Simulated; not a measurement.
This is a band-structure calculation with a PAW code on SnGeTe2, ordered on the rocksalt lattice (P4/mmm) with 4 atoms a cell; the level of theory is PBE. Cell and atoms come from a relaxation with r2SCAN.

Input file:
```yaml
crystal:
  lattice:
    - [4.3714397148, 0.0, 0.0]
    - [0.0, 4.3714397148, 0.0]
    - [0.0, 0.0, 6.1887556336]
  atoms:
    - { symbol: Ge, position: [0.0, 0.0, 0.0] }
    - { symbol: Te, position: [0.0, 0.0, 0.5] }
    - { symbol: Sn, position: [0.5, 0.5, 0.5] }
    - { symbol: Te, position: [0.5, 0.5, 0.0] }
kpoints:
  mp_grid: { grid: [6, 6, 4] }
  band_path:
    path:
      - [[0.0, 0.0, 0.0], [-4.310223549972e-51, 0.5, 0.0], [0.5, 0.5, 0.0], [0.0, 0.0, 0.0], [0.0, 0.0, 0.5], [-4.310223549972e-51, 0.5, 0.5], [0.5, 0.5, 0.5], [0.0, 0.0, 0.5]]
      - [[-4.310223549972e-51, 0.5, 0.0], [-4.310223549972e-51, 0.5, 0.5]]
      - [[0.5, 0.5, 0.0], [0.5, 0.5, 0.5]]
    npoints: 10
hamiltonian:
  xc: pbe
scf:
  occupations: { method: fermi_dirac, width: 0.02 }
  n_extra_bands: 5
output:
  forces: true
  stress: true
  eigenvalues: true
```

Run as `dft run input.yaml --threads 2 --pin off --max-ram 2211MiB --backend cpu --events-out ev --progress --plain --runs-dir out`.

Abridged output:
```
scf.n_extra_bands = 5 over 30 filled bands (N_el = 60.0): the run solves 35 bands
Functional definition: PBE
Crystal: 4 atoms, lattice volume = 118.264 Å³
Basis set: ecut = 420 eV, 2301 PW (Γ)
Symmetry: 16 space group operations
Space group: P4/mmm (ITA 123)
k-points: 30 of 144
preconditioner: auto → Resta (q_TF=auto, 2.437 Å⁻¹)  ε∞=4.8  [σ=0.020 eV  ℏωp=15.3 eV]
SCF 1 converged in 6 iterations: F = -24279.706405 eV  dr2 = 9.75e-8
Free energy (F): -24279.706405 eV
Internal energy: -24279.705447 eV  (E = F + TS)
E sigma→0 (E₀):  -24279.705926 eV
Entropy (-TS):   -0.000958 eV (-0.240 meV/atom)
Fermi energy:    9.392697 eV
--- Stress (GPa, compression-positive) ---
        0.836896       0.000000       0.000000
        0.000000       0.836896       0.000000
        0.000000       0.000000       0.985451
  P = ⅓ Tr σ = 0.8864 GPa (8.864 kbar)
```

Levels along the path, in eV from the valence top (v1 is the last filled band, c1 the first empty one):

| point | distance (1/Å) | v1 | c1 |
| --- | --- | --- | --- |
| Γ | 0.00 | -2.01 | 2.33 |
| · | 0.36 | -0.83 | 1.35 |
| X | 0.72 | -0.87 | 0.55 |
| · | 1.08 | -2.25 | 2.48 |
| M | 1.44 | -3.66 | 2.33 |
| · | 1.95 | -0.74 | 0.71 |
| Γ | 2.45 | -2.01 | 2.33 |
| · | 2.71 | -0.91 | 1.26 |
| Z | 2.96 | -1.93 | 1.88 |
| · | 3.32 | -1.22 | 1.07 |
| R | 3.68 | -0.01 | 0.02 |
| · | 4.04 | -0.68 | 0.21 |
| A | 4.40 | -0.53 | 0.47 |
| · | 4.91 | -0.84 | 0.71 |
| Z | 5.41 | -1.93 | 1.88 |
| X | 5.41 | -0.87 | 0.55 |
| · | 5.62 | -0.71 | 0.37 |
| · | 5.87 | 0.00 | 0.03 |
| R | 5.92 | -0.01 | 0.02 |
| M | 5.92 | -3.66 | 2.33 |
| · | 6.07 | -3.20 | 2.64 |
| · | 6.33 | -1.10 | 1.06 |
| A | 6.43 | -0.53 | 0.47 |

With PBE the valence top at X–R (0.90 of the way from X) and the conduction bottom at R–A (0.10 of the way from R) reach the same energy, so the least gap is zero; the least direct gap is 0.03 eV. At this geometry PBE finds +0.89 GPa, compression counted positive: its own equilibrium volume is larger.

No spin polarisation and no zero-point or thermal motion; the cell was built from a prototype and may be hypothetical.

No spin-orbit coupling is included; it can move band edges with weight on the heavy atoms by tenths of an eV.

Gaps or overlaps of about a tenth of an eV are at the limit of these meshes: between the points read a gap can be smaller or closed.

Wall time of the runs with 4 atoms in the input: PBE band structure, 9 s; PBE relaxation, 29 s; r2SCAN relaxation, 45 s. They ran on 2 threads (processor not recorded). The times give a sense of scale, and aren't a controlled comparison. The program was a development build.
